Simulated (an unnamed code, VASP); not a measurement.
# Si24H7F in two plane-wave programs, part 2 of 2

Aim: how closely do two programs agree when they are given the same cell, functional and k mesh? The cell is taken from a series of runs on this material, whose earlier steps may have relaxed, scaled, displaced or heated it; both programs get it as it stands.

VASP 6.6.1 and the unnamed code.

So far: The starting structure; the unnamed code: single point, PBE.

**3. VASP: single point, PBE**

Level of this step: PBE; plane waves and PAW (F, H, Si) (VASP).

The same cell, functional, mesh and smearing now go to VASP, with its own data sets.

Lines of VASP's logs that name or quote its potential files are left out.

INCAR reads:

```
SYSTEM = Si24H7F
PREC = Accurate
ENCUT = 520
EDIFF = 1E-06
NELM = 120
ISMEAR = -1
SIGMA = 0.02
LREAL = Auto
ALGO = Normal
GGA = PE
NBANDS = 80
LORBIT = 11
LWAVE = .FALSE.
LCHARG = .FALSE.
ISIF = 2
LDIPOL = .TRUE.
IDIPOL = 3
DIPOL = 0.5 0.5 0.497
LVHAR = .TRUE.
LASPH = .TRUE.
GGA_COMPAT = .FALSE.
EFERMI = MIDGAP
NELMDL = -8
KPAR = 2
```

POSCAR reads:

```
Si24H7F
1.0
    7.6791796437      0.0000000000      0.0000000000
    3.8395898218      6.6503646517      0.0000000000
    0.0000000000      0.0000000000     24.1437769138
F H Si
1 7 24
Direct
    0.0000000000      0.0000000000      0.7103870482
    0.5003379574      0.9993240852      0.7061410585
    0.9993240852      0.5003379574      0.7061410585
    0.5003379574      0.5003379574      0.7061410585
    0.0000000000      0.0000000000      0.2899297830
    0.5000000000      0.0000000000      0.2899297830
    0.0000000000      0.5000000000      0.2899297830
    0.5000000000      0.5000000000      0.2899297830
    0.0000000000      0.0000000000      0.6426013704
    0.4998445774      0.0003108452      0.6439227454
    0.0003108452      0.4998445774      0.6439227454
    0.4998445774      0.4998445774      0.6439227454
    0.8326766657      0.3346466686      0.6116074215
    0.3333333333      0.3333333333      0.6117854778
    0.8326766657      0.8326766657      0.6116074215
    0.3346466686      0.8326766657      0.6116074215
    0.8335053389      0.3329893223      0.5136775378
    0.3333333333      0.3333333333      0.5139546663
    0.8335053389      0.8335053389      0.5136775378
    0.3329893223      0.8335053389      0.5136775378
    0.1667920878      0.1667920878      0.4806452118
    0.6664158244      0.1667920878      0.4806452118
    0.1667920878      0.6664158244      0.4806452118
    0.6666666667      0.6666666667      0.4806390918
    0.1666666667      0.1666666667      0.3828627570
    0.6666666667      0.1666666667      0.3828627570
    0.1666666667      0.6666666667      0.3828627570
    0.6666666667      0.6666666667      0.3828627570
    0.0000000000      0.0000000000      0.3504008520
    0.5000000000      0.0000000000      0.3504008520
    0.0000000000      0.5000000000      0.3504008520
    0.5000000000      0.5000000000      0.3504008520
```

KPOINTS reads:

```
Automatic mesh
0
Gamma
3 3 1
0 0 0
```

Potentials, in the order of the species: F, H and Si (PBE family, release 64).

On the command line:

```sh
> mpirun -np 4 vasp_std
```

Numbers of over 12 decimals in the logs are rounded to 6 here.

What it wrote:

```text
[banner, memory and clock lines left out]
running    4 mpi-ranks, on    1 nodes
[...]
LDA part: xc-table for (Slater+PW92), standard interpolation
 POSCAR, INCAR and KPOINTS ok, starting setup
[...]
entering main loop
       N       E                     dE             d eps       ncg     rms          rms(c)
DAV:   1     0.544572235096E+03    0.54457E+03   -0.36595E+04   480   0.102E+03
DAV:   2    -0.932456409993E+02   -0.63782E+03   -0.61339E+03   664   0.190E+02
DAV:   3    -0.160612512056E+03   -0.67367E+02   -0.66543E+02   560   0.618E+01
DAV:   4    -0.163231170389E+03   -0.26187E+01   -0.26094E+01   664   0.141E+01
[...]
DAV:  28    -0.158363654953E+03   -0.28162E-05   -0.11998E-07   448   0.857E-04    0.242E-04
DAV:  29    -0.158363657060E+03   -0.21069E-05   -0.12830E-07   416   0.101E-03    0.631E-04
DAV:  30    -0.158363657759E+03   -0.69957E-06   -0.70314E-08   400   0.129E-03
   1 F= -.15836366E+03 E0= -.15836366E+03  d E =-.734196E-12
```

OUTCAR, selected parts (step 3):

```text
  Total        5.8074701      5.8074701      4.2217143     -0.0000000     -0.0000000      0.0000000
  in kB        7.5462653      7.5462653      5.4857237     -0.0000000     -0.0000000      0.0000000
  external PRESSURE =       6.8594181 kB  Pullay stress =       0.0000000 kB

 POSITION                                       TOTAL-FORCE (eV/Angst)
 -----------------------------------------------------------------------------------
      0.00000      0.00000     17.15143         0.000000     -0.000000      0.201297
      7.67918      6.64587     17.04891        -0.000000      0.000952     -0.011891
      9.59508      3.32743     17.04891         0.000825     -0.000476     -0.011891
      5.76328      3.32743     17.04891        -0.000825     -0.000476     -0.011891
      0.00000      0.00000      7.00000         0.000000     -0.000000     -0.763050
      3.83959      0.00000      7.00000         0.000000     -0.000057     -0.763507
      1.91979      3.32518      7.00000        -0.000049      0.000028     -0.763507
      5.75938      3.32518      7.00000         0.000049      0.000028     -0.763507
      0.00000      0.00000     15.51482         0.000000     -0.000000     -0.203410
      3.83959      0.00207     15.54673        -0.000000      0.000130      0.008021
      1.92159      3.32415     15.54673         0.000113     -0.000065      0.008021
      5.75759      3.32415     15.54673        -0.000113     -0.000065      0.008021
      7.67918      2.22552     14.76651         0.000000     -0.001353     -0.003280
      3.83959      2.21679     14.77081         0.000000     -0.000000     -0.002164
[...]
-----------------------------------------------------------------------------------
    total drift:                                0.000000      0.000000     -0.006982

  FREE ENERGIE OF THE ION-ELECTRON SYSTEM (eV)
  ---------------------------------------------------
  free  energy   TOTEN  =      -158.3636577593 eV

  energy  without entropy=     -158.3636577593  energy(sigma->0) =     -158.36365776

[... 3 further parts left out ...]
[key lines of the parts left out:]
E-fermi :  -0.1079
```

**4. Differences**

Known differences besides the potentials themselves: the cutoff is 420 eV in the unnamed code and 520 eV in VASP (PREC = Accurate, projectors in real space). Total energies have different zeros and are not compared.

The two programs side by side:

| quantity | unnamed code | VASP | difference |
| --- | --- | --- | --- |
| gap on the k mesh (eV) | 1.082 | 1.083 | -0.002 |

Forces on 10 of the 32 atoms, those with the largest forces and the largest differences (eV/Å; atoms numbered as in POSCAR):

```
atom       unnamed x, y, z          VASP x, y, z
  F1   0.000, 0.000, 0.002   0.000, 0.000, 0.201
  H5  0.000, 0.000, -0.776  0.000, 0.000, -0.763
  H6  0.000, 0.000, -0.776  0.000, 0.000, -0.764
  H7  0.000, 0.000, -0.776  0.000, 0.000, -0.764
  H8  0.000, 0.000, -0.776  0.000, 0.000, -0.764
 Si9  0.000, 0.000, -0.001  0.000, 0.000, -0.203
Si29   0.000, 0.000, 0.854   0.000, 0.000, 0.843
Si30  0.000, -0.002, 0.849  0.000, -0.002, 0.838
Si31  -0.002, 0.001, 0.849  -0.002, 0.001, 0.838
Si32   0.002, 0.001, 0.849   0.002, 0.001, 0.838
```

The forces differ by 29 meV/Å r.m.s., which is 12.5 % of the r.m.s. force of 0.234 eV/Å (both taken over all components). A gap on the mesh is an upper bound, since the band edges may lie between its points. Where the cell holds vacuum, a pressure given here is an average over it and none of the material.

**5. Results**

| Property | Result |
| --- | --- |
| r.m.s. force difference (single point, PBE) | 13 % of the r.m.s. force |

**Reading.** The r.m.s. force difference is 13 % of the r.m.s. force (single point, PBE), beyond the 3 % picked in this series as the mark of a large difference. What causes the difference of the single point, PBE pair stays open here. Such differences can come from data sets, numerical settings and the points named under the comparisons, not from the functional's error against experiment.

[Lines on the potential files, build, host, timing and source positions are cut from VASP's logs without a mark.]

[Logs are printed without paths, hosts, clocks, repeated set-up lines and the standing remarks that a program may print on its own settings, such as how far it seeks lower states.]

[Hosts, paths, dates, database ids (printed as entryN), source tags and the programs' standing remarks are cut or masked in the printed files.]

[VASP runs that did not converge can be left out without a line of their own.]
